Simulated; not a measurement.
All numbers below come from DFT PBE, scalar-relativistic, plane waves, PAW. Settings: cutoff 420 eV, Γ-centred meshes spaced at most about 0.3 Å⁻¹, and about 0.25 Å⁻¹ or finer for metals (2π included), Gaussian smearing. No spin polarisation in the final relaxations.

All energies are static (0 K, no zero-point motion). All come from trial cells, and lower structures may exist.

Problem. Which of these relaxed structures of MgSnN is the lowest in energy?
A.

```xyz
3
Lattice="3.1185 0.0000 0.0000 0.0000 3.1185 0.0000 0.0000 0.0000 4.7924" Properties=species:S:1:pos:R:3 pbc="T T T"
Mg    0.0000    0.0000    0.0000
Sn    1.5592    1.5592    2.3962
N     1.5592    1.5592    0.0000
```

B.

```xyz
6
Lattice="3.9415 0.0000 0.0000 0.0000 3.9415 0.0000 0.0000 0.0000 7.3411" Properties=species:S:1:pos:R:3 pbc="T T T"
Mg    1.9708    1.9708    0.0000
Mg    1.9708    1.9708    3.6706
Sn    0.0000    0.0000    5.5058
Sn    0.0000    0.0000    1.8353
N     1.9708    0.0000    3.6706
N     0.0000    1.9708    0.0000
```

C.

```xyz
6
Lattice="3.2990 0.0000 0.0000 -1.6495 2.8570 0.0000 0.0000 0.0000 10.8632" Properties=species:S:1:pos:R:3 pbc="T T T"
Mg    0.0000    1.9047    1.3087
Mg    1.6495    0.9523    6.7403
Sn    0.0000    1.9047    4.2623
Sn    1.6495    0.9523    9.6939
N     0.0000    0.0000    0.4037
N     0.0000    0.0000    5.8353
```

D.

```xyz
3
Lattice="3.0937 -1.5825 0.0000 3.0937 1.5825 0.0000 -0.3446 0.0000 5.0651" Properties=species:S:1:pos:R:3 pbc="T T T"
Mg    3.9898    0.0000    3.0883
Sn    5.7754    0.0000    0.5317
N     2.0696    0.0000    3.9776
```

Solution. A. It has space group P4/mmm (No. 123); the next, D, with space group Cm (No. 8), lies 30 meV/atom higher. Counting N atoms around Mg and Sn (those within 1.25 times the shortest such distance or 1.15 times the sum of covalent radii), the lowest has Mg 4, Sn 2 and the next has Mg 3, Sn 2.

In P4/mmm, Cm an odd number of electrons in the primitive cell allows no gap without spin; a larger cell or a magnetic state could open one. With atoms moved at random, P4/mmm came back. Other cells relaxed within their symmetry can be saddle points. Some types were kept out of the candidates beforehand, so the set may lack a known form.

Timing: 4 of the runs behind this (PBE cell relaxation; inputs of 3 to 6 atoms) took 45 s to 5.1 min of wall time each, on one thread of Arm Neoverse V2. Launch command: `dft run input.yaml --threads 1 --pin off --max-ram 2560MiB --backend cpu --events-out ev --progress --plain --runs-dir out`. The hosts were shared, so the times are rough. The program was a development build.
